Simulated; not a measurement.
MoW and its competing phases

All numbers below come from DFT PBE, scalar-relativistic, plane waves, PAW. Settings: cutoff 420 eV, Γ-centred meshes spaced at most about 0.3 Å⁻¹, and about 0.25 Å⁻¹ or finer for metals (2π included), Gaussian smearing. No spin polarisation.

Formation energies are uncorrected and refer to the elements' standard structures at the same level.

Temperature and zero-point effects are left out. For metals, differences of a few meV/atom aren't resolved. These runs have no spin–orbit coupling, which can matter for W.

The competitors are the elements and 1 reference phase of this chemical system (from databases or known types: MoW), relaxed at the same level; other known phases may be missing.

The candidate was reached from: Mo/W ordered on a cell of Cs.

```yaml
crystal:
  lattice:
    - [3.17175, 0.00000, 0.00000]
    - [0.00000, 3.17175, 0.00000]
    - [0.00000, 0.00000, 3.17175]
  atoms:
    - { symbol: Mo, position: [0.00000, 0.00000, 0.00000] }
    - { symbol: W, position: [0.50000, 0.50000, 0.50000] }
```

Q: Where does it stand against these competitors?

A: Too close to call. Its formation energy is -0.008 eV/atom. The lowest competing phase at this composition is this:

```json
{"phase": "MoW", "space group": "Cmmm (No. 65)", "source": "Materials Project", "share of atoms": "1.0000", "ΔE_f (eV/atom)": "-0.002"}
```

The candidate lies level with this phase within the noise. The candidate matches no cell in the subsets of the Crystallography Open Database and the Materials Project at hand. Checks: no imaginary mode at Γ (other wave vectors untested). It has the caesium chloride type.
